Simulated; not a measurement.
## Structures of Li$_{2}$Ru: which is lowest?

Plane-wave DFT with scalar-relativistic PAW potentials, cutoff 420 eV, Γ-centred meshes chosen by cell and gap, Gaussian smearing with energies taken to zero width. Every cell was relaxed (cell and atoms) in a run of its own, within the symmetry of its start. Functional: PBE.

Relaxed structures (starts from databases or built by putting these elements on another compound's sites):
A. R3m, 3 atoms in the computed cell, a = 2.661 Å, c = 21.315 Å; sites (symmetry × multiplicity) Li 3m × 3 + 3m × 3, Ru 3m × 3; start: built
B. I4/mmm, 3 atoms in the computed cell, a = 2.537 Å, c = 13.593 Å; sites (symmetry × multiplicity) Li 4mm × 4, Ru 4/mmm × 2; start: built

Q: Rank them by energy. Could pressure change the order?

A:
| structure | group | E − E(lowest) (meV/atom) | V (Å³/atom) | gap on mesh (eV) |
| --- | --- | --- | --- | --- |
| A | R3m | 0.0 | 14.53 | 0.00 |
| B | I4/mmm | 30.0 | 14.58 | 0.00 |

A is lowest, 30 meV/atom under B. The lowest is also the densest of these, so pressure wouldn't bring one of the others in at first order. Other structures may lie lower than all of these, and vibrations aren't counted.

Timing: of two timed runs behind this (PBE cell relaxation; inputs of 3 atoms), the shorter needed 3.3 min of wall time and the longer 4.6 min, on one thread of Arm Neoverse V1. Launch command: `dft run input.yaml --threads 1 --pin off --max-ram 2560MiB --backend cpu --events-out ev --progress --plain --runs-dir out`. The hosts were shared, and the program was a development build.
